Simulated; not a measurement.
Below is a relaxed structure of W2N. The cell was found from a structure generator's guess, not taken from experiment.

The calculation used DFT PBE, scalar-relativistic, plane waves, PAW. Cutoff 420 eV, Γ-centred mesh, Gaussian smearing, no spin polarisation.

```
CELL_PARAMETERS angstrom
2.82073 0.00000 0.00000
-1.41036 2.44282 0.00000
0.00000 0.00000 5.37900
ATOMIC_POSITIONS crystal
W 0.33333 0.66667 0.76915
W 0.66667 0.33333 0.23085
N 0.00000 0.00000 0.50000
```

Energies over the elements count from the elements' standard structures at the same level (N₂ as a molecule), with no fitted energy shifts.

(1) Find its symmetry and describe it.

(2) How far does it lie from the elements in energy?

(3) Is it a metal?

(4) From what recipe could a structure generator have reached it?

Answers

(1) P-3m1 (No. 164), the anti-cadmium iodide type. Conventional cell: a = 2.821 Å, c = 5.379 Å. Around W lie 3 N at 2.18 Å, 9 W at 2.82–2.97 Å and 3 W at 3.32 Å; N has 6 W at 2.18 Å.

(2) +0.10 eV/atom. A positive value: parting into the elements would lower its energy.

(3) Yes, bands cross the Fermi level on the 18×18×10 mesh.

(4) One such recipe: close-packed metal layers stacked AB, next cell at A, with sites between them filled layer by layer (P-3m1, No. 164). Other recipes can lead to the same cell.

The last run used an 18×18×10 mesh (in the run's order of axes) for its 3-atom cell and Gaussian smearing of 0.10 eV. These runs have no spin–orbit coupling, which can matter for W. The cell is a metal run without spin; a magnetic state may lie lower. A structure relaxed within its symmetry needn't be a true minimum. Another cell of W2N relaxed alike, in R-3m, lies 173 meV/atom lower, so this cell isn't the stable form at this level.

Wall-clock times with 3 atoms in the input, where recorded: PBE single point (2 runs), 3.5 to 5.2 s each; PBE cell relaxation (3 runs), 29 s to 3.9 min each. They ran on one thread of AMD EPYC (Zen 3). Launch command: `dft run input.yaml --threads 1 --pin off --max-ram 2560MiB --backend cpu --events-out ev --progress --plain --runs-dir out`. The times give a sense of scale, and aren't a controlled comparison. The hosts were shared, so the times are rough. The program was a development build.
